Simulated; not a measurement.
Method: DFT PBE, scalar-relativistic, plane waves, PAW. All cells share a 420 eV cutoff and Γ-centred k meshes spaced at most about 0.3 Å⁻¹ (about 0.25 or finer for metals, 2π included). Spin is collinear in cells that carry moments; the others ran without spin or lost their moments.

All energies are static (0 K, no zero-point motion).

Two forms of TiNb2Te4 were relaxed alike.

A. (no moments)

```cif
data_structure
_symmetry_space_group_name_H-M 'P-3m1'
_symmetry_Int_Tables_number 164
_cell_length_a 3.6565
_cell_length_b 3.6565
_cell_length_c 15.5337
_cell_angle_alpha 90.000
_cell_angle_beta 90.000
_cell_angle_gamma 120.000
_cell_volume 179.86
loop_
_atom_site_label
_atom_site_type_symbol
_atom_site_symmetry_multiplicity
_atom_site_Wyckoff_symbol
_atom_site_fract_x
_atom_site_fract_y
_atom_site_fract_z
_atom_site_occupancy
Ti1 Ti 1 a 0.00000 0.00000 0.00000 1
Nb1 Nb 2 c 0.00000 0.00000 0.76268 1
Te1 Te 2 d 0.66667 0.33333 0.64320 1
Te2 Te 2 d 0.33333 0.66667 0.11684 1
```

B. (parallel moments up to 0.7 μB)

```cif
data_structure
_symmetry_space_group_name_H-M 'C2/m'
_symmetry_Int_Tables_number 12
_cell_length_a 14.6624
_cell_length_b 3.7575
_cell_length_c 6.6242
_cell_angle_alpha 90.000
_cell_angle_beta 110.010
_cell_angle_gamma 90.000
_cell_volume 342.92
loop_
_atom_site_label
_atom_site_type_symbol
_atom_site_symmetry_multiplicity
_atom_site_Wyckoff_symbol
_atom_site_fract_x
_atom_site_fract_y
_atom_site_fract_z
_atom_site_occupancy
Nb1 Nb 4 i 0.24099 0.00000 0.30936 1
Ti1 Ti 2 a 0.00000 0.00000 0.00000 1
Te1 Te 4 i 0.40387 0.00000 0.68039 1
Te2 Te 4 i 0.35116 0.50000 0.15923 1
```

Task: Which would you expect to be lower, and how large is the difference?

Result: B is lower, by 8 meV/atom. A has space group P-3m1 (No. 164), 25.7 Å³/atom and no gap on its mesh; B has space group C2/m (No. 12), 24.5 Å³/atom and no gap. Counting Te atoms around Nb and Ti (those within 1.25 times the shortest such distance or 1.15 times the sum of covalent radii), A and B both have Ti 6, Nb 6. Their magnetic states differ too, which can make part of the margin. Both come from invented guesses.

The k mesh leaves some 4 meV/atom of noise in the energy of each metallic cell. No dispersion correction is applied, so the spacing and binding between layers, chains or molecules are poorly described (P-3m1), and this can change margins and order among such cells. Spin–orbit coupling, which can matter for Te, is left out. The magnetic state reached may not be the lowest. Cells relaxed within their symmetry can be saddle points. Some structure types and database cells were kept out of the candidates from the start, so a known form may be missing.
